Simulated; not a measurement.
Crystal: MnO2, fluorite type, 3 atoms in the cell.

Theory: r²SCAN, all-electron LAPW, point nucleus in a development build.

k-mesh 13×13×13 Γ-centred; Fermi–Dirac smearing of 0.1 eV; no spin polarisation.

(1) What equilibrium volume, lattice constant and bulk modulus does this give?

Results:

(1) V₀ = 8.003 Å³/atom (a₀ = 4.579 Å), B₀ = 309 GPa, B₀′ = 4.42. The points behind the fit:

```csv
V (Å³/atom),a (Å),E − E(min) (meV/atom),P (GPa)
7.559,4.4932,25.96,19.98
7.806,4.5415,4.59,8.14
8.052,4.5888,0.00,-1.89
8.299,4.6351,9.60,-10.36
8.545,4.6806,31.22,-17.53
```

This cubic structure is a model: it isn't the usual form of the substance at ambient conditions, and such phases are metastable or hypothetical. Spin polarisation is left out, and a magnetic state may lie lower.
